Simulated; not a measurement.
C started on an In site next to In started in the widest void in chalcopyrite AgInS2, 65 atoms, charge 0

All numbers come from an electronic-structure code (PAW, plane waves, no spin–orbit coupling) at the single k point (¼, ¼, ¼) without its symmetry partners. The atoms were relaxed with PBEsol in a fixed cell; other functionals are single points on those atoms unless said otherwise. The valence top and gap of the host come from the perfect supercell at Γ, which can miss a band edge that doesn't fold there, PBEsol gap 0.24 eV, HSE06 gap 1.42 eV, r²SCAN gap 0.75 eV.

Cell: a = 11.606 Å, b = 11.606 Å, c = 11.327 Å, α = 90.00°, β = 90.00°, γ = 90.00°.

Nearest atoms after relaxation, from the placed atom (for vacancies from the middle of the vacant sites): S at 1.66 Å, S at 1.73 Å, In at 2.13 Å, Ag at 3.14 Å, Ag at 3.45 Å, In at 3.57 Å.

Chemical potentials μ are those of reference phases of the elements at zero temperature by the same functional (the usual solids, diamond for C, grey Sn, and the molecules H2, N2, O2, F2, Cl2, Br2 and S8).

| functional | E(defect) − E(host) − Σ nμ + q·E_VBM (eV) | monopole (eV) | alignment (eV) | formation energy at E_F = VBM (eV) | moment (μB) | wall time, shared host |
| --- | --- | --- | --- | --- | --- | --- |
| PBEsol | 5.06 | 0.00 | 0.00 | 5.06 | 0 (no spin) | 42 s on NVIDIA GB300 (relaxation) |
| HSE06 | 6.00 | 0.00 | 0.00 | 6.00 | 0 (no spin) | 57 s on NVIDIA GB300 |
| r²SCAN | 5.49 | 0.00 | 0.00 | 5.49 | 0 (no spin) | 8.6 s on NVIDIA GB300 |

HSE06 one-electron levels near the gap (the ten most localised at most), from the host's valence top:

```
level (eV)  spin  filling  atoms sharing it  element of the atom with most weight
     -0.27  both     2.00              26.7                                spread
     -0.21  both     2.00              31.2                                spread
     -0.08  both     2.00              20.7                                spread
      0.69  both     2.00              11.0                                    In
```

r²SCAN one-electron levels near the gap (the ten most localised at most), from the host's valence top:

| level (eV) | spin | filling | atoms sharing it | element of the atom with most weight |
| --- | --- | --- | --- | --- |
| -0.28 | both | 2.00 | 25.6 | spread |
| -0.21 | both | 2.00 | 30.6 | spread |
| -0.10 | both | 2.00 | 23.9 | spread |
| 0.45 | both | 2.00 | 12.8 | In |

The charge may sit partly in a band of the host, at the cell's one k point and not at the band edge; then the formation energy is too high and the charge correction doesn't apply as it stands.

All elements are taken at their own reference at once; growth conditions shift these energies, within the limits that competing phases set.

One k point and a cell of this size can leave errors of several tenths of an eV in such numbers.
